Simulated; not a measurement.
The cell below belongs to a search over invented structures; it isn't taken from experiment.

Input and command of a plane-wave DFT calculation:

```yaml
crystal:
  lattice:
    - [2.92796098, 0.0, 0.0]
    - [-1.46398049, 2.53568859, 0.0]
    - [0.0, 0.0, 26.10444657]
  atoms:
    - { symbol: Nb, position: [0.66666667, 0.33333333, 0.0] }
    - { symbol: Mo, position: [0.33333333, 0.66666667, 0.77183521], spin: 1.0 }
    - { symbol: Mo, position: [0.33333333, 0.66666667, 0.22816479], spin: 1.0 }
    - { symbol: S, position: [0.33333333, 0.66666667, 0.05466588] }
    - { symbol: S, position: [0.66666667, 0.33333333, 0.82650691] }
    - { symbol: S, position: [0.66666667, 0.33333333, 0.28281248] }
    - { symbol: S, position: [0.33333333, 0.66666667, 0.94533412] }
    - { symbol: S, position: [0.66666667, 0.33333333, 0.71718752] }
    - { symbol: S, position: [0.66666667, 0.33333333, 0.17349309] }
basis:
  ecutwfc: 420
kpoints:
  mp_grid: { grid: [6, 6, 1] }
hamiltonian:
  xc: pbe
scf:
  occupations: { method: gaussian, width: 0.1 }
  lower_state_search: "off"
output:
  forces: true
  stress: true
  eigenvalues: true
  populations: true
magnetization:
  spin_polarized: true
relax:
  adjacent_minimum: "off"
  f_tol: 0.04
  max_steps: 70
  cell: { stress_tol: 0.4 }
```

```bash
dft run input.yaml --threads 1 --pin off --max-ram 2560MiB --backend cpu --events-out ev --progress --plain --runs-dir out
```

Processor: Arm Neoverse V1, 1 thread, on a host shared with other jobs.

How long does it run, and how much memory does it take?

About 4 min, peak memory 0.56 GiB. It solves 49 bands at 7 k points (after reduction by symmetry) with about 5049 plane waves (on the last cell), in 139 SCF iterations over 9 ionic steps.
